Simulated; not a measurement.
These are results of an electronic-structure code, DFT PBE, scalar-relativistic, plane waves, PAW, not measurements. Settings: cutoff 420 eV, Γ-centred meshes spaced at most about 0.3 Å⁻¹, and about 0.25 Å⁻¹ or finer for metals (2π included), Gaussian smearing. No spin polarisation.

Temperature and zero-point effects are left out.

Two relaxed structures of GeBr5:

A.

```
Ge Br
1.0
     4.15405    0.00000    0.00000
     0.00000    4.15405    0.00000
     0.00000    0.00000   12.45564
Ge Br
1 5
Cartesian
  2.0770 2.0770 0.0000
  0.0000 2.0770 6.2278
  2.0770 0.0000 6.2278
  0.0000 0.0000 0.0000
  0.0000 0.0000 9.9089
  0.0000 0.0000 2.5468
```

B.

```
Ge Br
1.0
     5.54476    0.00000    0.00000
    -2.77238    4.80190    0.00000
     0.00000    0.00000    9.11143
Ge Br
1 5
Direct
  0.00000 0.00000 0.00000
  0.00000 0.50000 0.50000
  0.33333 0.66667 0.00000
  0.66667 0.33333 0.00000
  0.50000 0.00000 0.50000
  0.50000 0.50000 0.50000
```

Question: Which would you expect to be lower, and how large is the difference?

Answer: B is lower, by 129 meV/atom. A has space group P4/mmm (No. 123), 35.8 Å³/atom and no gap on its mesh; B has space group P6/mmm (No. 191), 40.4 Å³/atom and no gap. Counting Br atoms around Ge (those within 1.25 times the shortest such distance or 1.15 times the sum of covalent radii; the shortest distance is added where it is long for a bond), A has Ge 4 from 2.9 Å and B has Ge 6 from 3.2 Å. A holds Br–Br units of three or more atoms (shortest 2.55 Å); in B the shortest Br–Br distance is 2.77 Å, near bonding range too. Even the lower one lies +0.20 eV/atom against the reference forms of the elements (uncorrected), so neither is stable at this level. In A, Ge is surrounded by 4 Br at 2.94 Å; Br on a site of symmetry mmm is surrounded by 4 Br at 2.94 Å; Br on a site of symmetry 4/mmm has 2 Br at 2.55 Å and 4 Ge at 2.94 Å; 1 more site not described. In B, Ge is surrounded by 6 Br at 3.20 Å; Br on a site of symmetry mmm has 4 Br at 2.77 Å; Br on a site of symmetry -6m2 has 3 Ge at 3.20 Å and 3 Br at 3.20 Å. Both come from invented guesses. The lowest form computed isn't among them: it has space group P-62m (No. 189), 42.6 Å³/atom and lies 228 meV/atom below the best shown.

Weakly bound directions are ill-defined at this level, which has no dispersion term (P4/mmm, P6/mmm), and this can change margins and order among such cells. In P4/mmm, P6/mmm an odd number of electrons in the primitive cell allows no gap without spin; a larger cell or a magnetic state could open one. Cells relaxed within their symmetry can be saddle points. Some types were kept out of the candidates beforehand, so the set may lack a known form.
